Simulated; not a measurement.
Method: DFT PBE, scalar-relativistic, plane waves, PAW. Settings: cutoff 420 eV, Γ-centred meshes spaced at most about 0.3 Å⁻¹, and about 0.25 Å⁻¹ or finer for metals (2π included), Gaussian smearing. No spin polarisation.

All energies are static (0 K, no zero-point motion).

Two relaxed structures of ScAl3N3:

A.

```cif
data_structure
_symmetry_space_group_name_H-M 'I4mm'
_symmetry_Int_Tables_number 107
_cell_length_a 4.3437
_cell_length_b 4.3437
_cell_length_c 7.9518
_cell_angle_alpha 90.000
_cell_angle_beta 90.000
_cell_angle_gamma 90.000
_cell_volume 150.03
loop_
_atom_site_label
_atom_site_type_symbol
_atom_site_symmetry_multiplicity
_atom_site_Wyckoff_symbol
_atom_site_fract_x
_atom_site_fract_y
_atom_site_fract_z
_atom_site_occupancy
Sc1 Sc 2 a 0.50000 0.50000 0.19861 1
Al1 Al 4 b 0.00000 0.50000 0.46059 1
Al2 Al 2 a 0.00000 0.00000 0.21885 1
N1 N 2 a 0.50000 0.50000 0.47565 1
N2 N 4 b 0.00000 0.50000 0.21269 1
```

B.

```cif
data_structure
_symmetry_space_group_name_H-M 'Cm'
_symmetry_Int_Tables_number 8
_cell_length_a 10.3537
_cell_length_b 3.1973
_cell_length_c 5.7022
_cell_angle_alpha 90.000
_cell_angle_beta 100.042
_cell_angle_gamma 90.000
_cell_volume 185.87
loop_
_atom_site_label
_atom_site_type_symbol
_atom_site_symmetry_multiplicity
_atom_site_Wyckoff_symbol
_atom_site_fract_x
_atom_site_fract_y
_atom_site_fract_z
_atom_site_occupancy
Sc1 Sc 2 a 0.06042 0.00000 0.68318 1
Al1 Al 2 a 0.30113 0.00000 0.43114 1
Al2 Al 2 a 0.06543 0.50000 0.19529 1
Al3 Al 2 a 0.31878 0.50000 0.93711 1
N1 N 2 a 0.00221 0.00000 0.02111 1
N2 N 2 a 0.26548 0.00000 0.75972 1
N3 N 2 a 0.48655 0.00000 0.47246 1
```

Question: Which is lower in energy, and by how much?

Answer: B is lower, by 97 meV/atom. A has space group I4mm (No. 107), 10.7 Å³/atom and no gap on its mesh; B has space group Cm (No. 8), 13.3 Å³/atom and no gap. Counting N atoms around Al and Sc (those within 1.25 times the shortest such distance or 1.15 times the sum of covalent radii; a plus sign parts nearer from farther groups; a slash parts the counts of unlike sites), A has Sc 5, Al 4/1+4 and B has Sc 4, Al 2/3. The lower one is the more open, so pressure narrows the difference. In A, around Sc lie 5 N at 2.17–2.20 Å and 12 Al at 2.88–3.08 Å; Al on a site of symmetry 2mm is surrounded by 2 N at 1.97–2.00 Å, 2 N at 2.18 Å, 4 Sc at 2.88–3.01 Å and 8 Al at 2.90–3.07 Å; around N on a site of symmetry 4mm lie 1 Al at 1.93 Å, 4 Al at 2.18 Å and 1 Sc at 2.20 Å; 2 more sites not described. In B, Sc is surrounded by 4 N at 2.06–2.12 Å, 8 Al at 3.09–3.24 Å and 2 Sc at 3.20 Å; Al on its first site is surrounded by 2 N at 1.89–1.97 Å, 5 Al at 3.03–3.25 Å and 3 Sc at 3.09–3.24 Å; N on its first site is surrounded by 3 Al at 1.88–1.93 Å and 1 Sc at 2.12 Å; 4 more sites not described. Both come from invented guesses. The lowest form computed isn't among them: it has space group P1 (No. 1), 13.0 Å³/atom and lies 8 meV/atom below the best shown.

A magnetic state wasn't ruled out in cells without spin, among them I4mm, Cm. Cells relaxed within their symmetry can be saddle points. Some candidate types were left out of the draw beforehand, so a known form may be missing.
